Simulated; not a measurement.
Computed with an electronic-structure code, DFT PBE, scalar-relativistic, plane waves, PAW. All cells share a 420 eV cutoff and Γ-centred k meshes spaced at most about 0.3 Å⁻¹ (about 0.25 or finer for metals, 2π included). No spin polarisation.

All energies are static (0 K, no zero-point motion).

Two forms of Hf7Cl were relaxed alike.

A. Space group P-6m2 (No. 187), hexagonal, a = 3.216 Å, c = 19.304 Å. Hf on a site of symmetry 3m is surrounded by 3 Cl at 2.80 Å and 9 Hf at 3.09–3.22 Å; around Hf on a second site of symmetry 3m lie 12 Hf at 3.13–3.22 Å; around Hf on a site of symmetry -6m2 lie 12 Hf at 3.13–3.22 Å; around Hf on a third site of symmetry 3m lie 12 Hf at 3.09–3.22 Å; around Cl lie 6 Hf at 2.80 Å and 6 Cl at 3.22 Å.

B. Space group P4/mmm (No. 123), tetragonal, a = 6.481 Å, c = 4.235 Å. Hf on a site of symmetry mmm has 10 Hf at 3.12–3.24 Å and 2 Cl at 3.24 Å; Hf on a site of symmetry m2m has 10 Hf at 3.07–3.33 Å and 2 Cl at 3.17 Å; around Hf on a site of symmetry 4/mmm lie 12 Hf at 3.07–3.24 Å; around Cl lie 12 Hf at 3.17–3.24 Å.

Question: Which form is favoured at zero pressure, and by what margin per atom?

Answer: A is lower, by 273 meV/atom. A has space group P-6m2 (No. 187), 21.6 Å³/atom and no gap on its mesh; B has space group P4/mmm (No. 123), 22.2 Å³/atom and no gap. Counting Hf atoms around Cl (those within 1.25 times the shortest such distance or 1.15 times the sum of covalent radii, 1.27 where that leaves under three), A has Cl 6 and B has Cl 12. Both come from invented guesses.

These runs have no spin–orbit coupling, which can matter for Hf. A magnetic state wasn't ruled out in cells without spin, among them P-6m2, P4/mmm. Cells relaxed within their symmetry can be saddle points.
